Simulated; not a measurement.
From a trial cell to the properties of LaIr2Si2 (ThCr2Si2-type structure)

**The experiment.** The Crystallography Open Database holds a cell as deposited of tetragonal LaIr2Si2 (space group I4/mmm), temperature not stated (1984): a, c = 4.094, 10.248 Å, 17.18 Å³/atom.

Computed with an electronic-structure code (plane waves, PAW, 500 eV cutoff): r²SCAN, scalar-relativistic, no spin polarisation, Γ-centred 10×10×10 mesh, 0.05 eV Gaussian smearing; PAW files: the program's generated set soft_2.

The start was a prototype's sites filled with these elements; the Crystallography Open Database holds the compound in this structure.

Starting cell, 1 % over the database's volume:

```
La Ir Si
1.0
    -2.02312    2.02312    5.29816
     2.02312   -2.02312    5.29816
     2.02312    2.02312   -5.29816
La Ir Si
1 2 2
Cartesian
  0.0000 0.0000 0.0000
  0.0000 2.0231 2.6491
  2.0231 0.0000 2.6491
  0.0000 0.0000 3.9630
  0.0000 0.0000 6.6333
```

The runs in order:

| run | level | k-mesh | kind | V (Å³/atom) | P (GPa) | E − E(final) (meV/atom) | gap on the mesh (eV) |
| --- | --- | --- | --- | --- | --- | --- | --- |
| 1 | PBE, 420 eV | 8×8×8 | cell and atoms relaxed | 17.79 | 0.1 | – | metal |
| 2 | r²SCAN | 10×10×10 | shape and atoms relaxed, volume fixed | 17.79 | -1.1 | 0.5 | metal |
| 3 | r²SCAN | 10×10×10 | shape and atoms relaxed, volume fixed | 17.66 | 0.0 | 0.0 | metal |

The cell is relaxed to zero pressure at this level.

The final structure (symmetry read at 0.01 Å). The structure is tetragonal, space group I4/mmm (No. 139). Conventional cell: a = 4.128 Å, b = 4.128 Å, c = 10.362 Å, α = 90.00°, β = 90.00°, γ = 90.00°. La (site symmetry 4/mmm) has 8 Si at 3.21 Å and 8 Ir at 3.31 Å as nearest neighbours. Ir (site symmetry -4m2) is surrounded by 4 Si at 2.41 Å. Si (site symmetry 4mm) is surrounded by 4 Ir at 2.41 Å and 1 Si at 2.69 Å. (Neighbours are counted to 15 % beyond the shortest distance.)

```csv
atom,site,symmetry,x,y,z
La,2a,4/mmm,0.0000,0.0000,0.0000
Ir,4d,-4m2,0.0000,0.5000,0.2500
Si,4e,4mm,0.0000,0.0000,0.3704
```

At the final geometry the gap, band path included, is zero (metallic). The equation of state gives B0 = 147 GPa. Against the elements' standard states, run alike and uncorrected, the formation energy is -1.12 eV/atom. The runs in the table took roughly 5 core-minutes.

**Reading the result.**

The calculation's cell holds 53 valence electrons, an odd number. Without magnetic order each band takes two, so one stays part-filled and the crystal must be a metal. (Only strong correlation, outside this picture, could make a Mott insulator of it.)

**Comparison.** The computed cell (4.128, 10.362 Å, 17.66 Å³/atom) differs from the database's by +2.8 % in volume, about +0.9 % in length. The static lattice lacks zero-point motion and thermal expansion, roughly 0.5 to 1.2 % in volume at 300 K (room temperature assumed) by Grüneisen's rule, γ·3k_BT/(B0·V0) with γ of 1 to 2.5, so this level's own overestimate is larger than the figure, nearer 3.3 to 4.0 %. Spin–orbit coupling, left out, also moves the volume of such heavy elements' compounds.

These numbers lack spin–orbit coupling. Spin polarisation wasn't tried.
